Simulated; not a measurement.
Input

```yaml
crystal:
  lattice:
    - [2.9581198595, 0.0, 0.0]
    - [0.0, 2.9581198595, 0.0]
    - [0.0, 0.0, 2.9581198595]
  atoms:
    - { symbol: Mg, position: [0.0, 0.0, 0.0] }
hamiltonian:
  xc: lda
  pseudopotentials:
    kind: paw
    paw:
      Mg: "pseudopotentials/Mg.paw"
basis:
  ecutwfc: 420
  fft_grid_basis: typed
kpoints:
  mp_grid: { grid: [12, 12, 12], shift: [0, 0, 0] }
magnetization:
  spin_polarized: false
scf:
  occupations: { method: fermi_dirac, width: 0.1 }
  lower_state_search: "off"
output:
  stress: true
```

Terminal output

```
Warning: the record states the generating functional pbe (its physics header spells it `PBE`), which answers neither for hamiltonian.xc's functional nor for the lda family's — results may be inconsistent (PPs are generated against a specific XC)
Engine: dft, x86_64-unknown-linux-gnu
Pseudopotentials: kind: paw
Pseudopotential: Mg, paw, valence charge 10, recommended cutoff 420 eV (normal) 
Functional definition: SPW92
  exchange = slater_x
  correlation = pw_c
Crystal: 1 atoms, lattice volume = 25.885 Å³
Basis set: ecut = 420 eV, 485 PW (Γ)
Bands: 9, of which v1, the nominal top of the filled ones, is band 5 counted from 1 (4 counted from 0)
Symmetry: 48 space group operations
Space group: Pm-3m (ITA 221), of the structure as read, at distance tolerance 3.0e-5 Å
k-points: 84 of 1728
Non-local potential: Mg, projectors of the file, l = 0: 3, l = 1: 2, l = 2: 1
PAW form: soft (Blöchl's): semilocal exchange-correlation on the pseudo side does not see the compensation charge
PAW frozen core: Mg, regenerated for the run's functional, and the local potential with it (the file was generated under x = pbe(κ = 0.804, μ = 0.2195149727645171), c = pbe(β = 0.06672455060314922))
PAW one-centre angular grid: Mg, 110 points (default); XC on 64 Gauss nodes
Initial density: superposition of atomic densities (neutral atoms: chi_scale 0, normalization atom), corrected by the library's trained network
Initial wavefunctions: pseudopotential atomic-orbital guess
Functional: x = slater, c = lda
SCF iter   1: F=—  HF=-1901.224173 eV  |F-HF|=—  |Δ(HF+E_count)|=         —  Δρ=6.01e-3  dr2=4.43e-3  ethr=1.77e-3  ⟨swp⟩=5.8  Hψ=5480  notcnv=0
SCF iter   2: F=—  HF=-1901.220649 eV  |F-HF|=—  |Δ(HF+E_count)|=   3.52e-3  Δρ=2.62e-3  dr2=1.46e-3  ethr=4.43e-5  ⟨swp⟩=2.3  Hψ=1823  notcnv=0
SCF iter   3: F=—  HF=-1901.220158 eV  |F-HF|=—  |Δ(HF+E_count)|=   4.92e-4  Δρ=4.65e-4  dr2=8.20e-5  ethr=1.46e-5  ⟨swp⟩=2.0  Hψ=1088  notcnv=0  defer=1
SCF iter   4: F=—  HF=-1901.220147 eV  |F-HF|=—  |Δ(HF+E_count)|=   1.11e-5  Δρ=4.04e-5  dr2=2.82e-7  ethr=8.20e-7  ⟨swp⟩=1.0  Hψ=752  notcnv=0  defer=1
iter 5 did not close the SCF: its close was put off for the readings that it lacked (scf_convergence_deferred on its scf_iter line)
SCF iter   5: F=-1901.220147 eV  HF=-1901.220147 eV  |F-HF|=2.39e-8  |Δ(HF+E_count)|=   1.98e-7  Δρ=9.12e-6  dr2=1.49e-8  ethr=2.82e-9  ⟨swp⟩=2.0  Hψ=1183  notcnv=0  defer=1
SCF iter   6: F=-1901.220147 eV  HF=-1901.220147 eV  |F-HF|=5.14e-10  |Δ(HF+E_count)|=   1.45e-8  Δρ=1.30e-6  dr2=3.07e-10  ethr=1.49e-10  ⟨swp⟩=1.8  Hψ=2349  notcnv=0
SCF 1 converged in 6 iterations: F = -1901.220147 eV  dr2 = 3.07e-10
SCF converged after 6 iterations
Free energy (F): -1901.220147 eV
Harris-Foulkes:  -1901.220147 eV  (|F-HF|=5.14e-10)
Internal energy: -1901.204246 eV  (E = F + TS)
E sigma→0 (E₀):  -1901.212196 eV
Entropy (-TS):   -0.015900 eV (-15.900 meV/atom)
Fermi energy:    4.417391 eV
--- Per-component energies (eV) ---
  E_band       = -368.834456
  E_kinetic    = 74.809317
  E_local      = -1691.343037  (includes V_loc(G=0)·N_el)
  E_nonlocal   = 97.113532
  E_hartree    = 608.065703
  E_xc         = -27.818356
  E_vxc        = -36.160345  (∫ρ·V_xc dr)
  E_paw        = -271.606794  (= ΣΔE_a)
  E_vpaw       = -29.384582  (= ΣTr[D̂ρ^β])
  E_aug_tail   = 0.000002  (compensation charges beyond the density's cutoff)
  E_ewald      = -690.575091
  E_core_change = 0.150479  (= ΣΔE_core)
  E_smearing   = -0.015900  (= −TS)
  E_closure    = 0.000000  (closes the sum)
  Σ components = -1901.220147   (vs F -1901.220147, Δ=0.00e0)
--- Stress (GPa, compression-positive) ---
        0.065401       0.000000       0.000000
        0.000000       0.065401       0.000000
        0.000000       0.000000       0.065401
  P = ⅓ Tr σ = 0.0654 GPa (0.654 kbar)
```

Timing: the run behind this took 0.56 s on 2 threads (processor not recorded). The program was a development build.
